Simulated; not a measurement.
## From RbZn2 to LuZn$_{2}$

```yaml
crystal:
  lattice:
    - [0.00000, 4.25675, 4.25675]
    - [4.25675, 0.00000, 4.25675]
    - [4.25675, 4.25675, 0.00000]
  atoms:
    - { symbol: Rb, position: [0.00000, 0.00000, 0.00000] }
    - { symbol: Rb, position: [0.25000, 0.25000, 0.25000] }
    - { symbol: Zn, position: [0.62500, 0.62500, 0.62500] }
    - { symbol: Zn, position: [0.12500, 0.62500, 0.62500] }
    - { symbol: Zn, position: [0.62500, 0.62500, 0.12500] }
    - { symbol: Zn, position: [0.62500, 0.12500, 0.62500] }
```

Method: r2SCAN, PAW datasets, plane waves to 500 eV, 7×7×7 Γ-centred mesh, fermi-dirac occupations of width 0.100 eV. Spin: none. Single points at fixed atoms.

Now every Rb is replaced by Lu on the same fractional sites, and the cell goes from 25.71 to 18.77 Å³ an atom (a = 5.420 Å, b = 5.420 Å, c = 5.420 Å, α = 60.00°, β = 60.00°, γ = 60.00°; 8×8×8 Γ-centred mesh, fermi-dirac occupations of width 0.100 eV).

Task: How do gap, charges, pressure and binding respond?

Result: The runs give:

| quantity | RbZn2 | LuZn$_{2}$ |
| --- | --- | --- |
| pressure (GPa) | 0.7 | -3.9 |
| formation energy (eV/atom) | 0.245 | -0.359 |

Mean Bader charges in e: Rb +0.65 becomes Lu +1.40; Zn -0.32 → -0.70. Lu is more electronegative than Rb (Pauling 1.27 against 0.82); its site ends 0.75 e more positive, though valence and size count here beside electronegativity; the Zn atoms balance it. Neither shows a clear gap on its mesh. At these unrelaxed cells the formation energy of LuZn$_{2}$ is the lower, by 0.60 eV an atom.

Origins: RbZn2, a known structure type with other elements put in, at an estimated volume; LuZn2, a known structure type with other elements put in, at an estimated volume. An invented cell need not be a known compound.

Caveats: atoms and cells are not relaxed; pressure is positive in compression; a dash marks a value that doesn't apply or isn't given.

Run times: of two timed runs behind this (inputs of 6 atoms), the shorter took 51 s of wall time and the longer 70 s, on one thread (processor not recorded). The program was a development build.
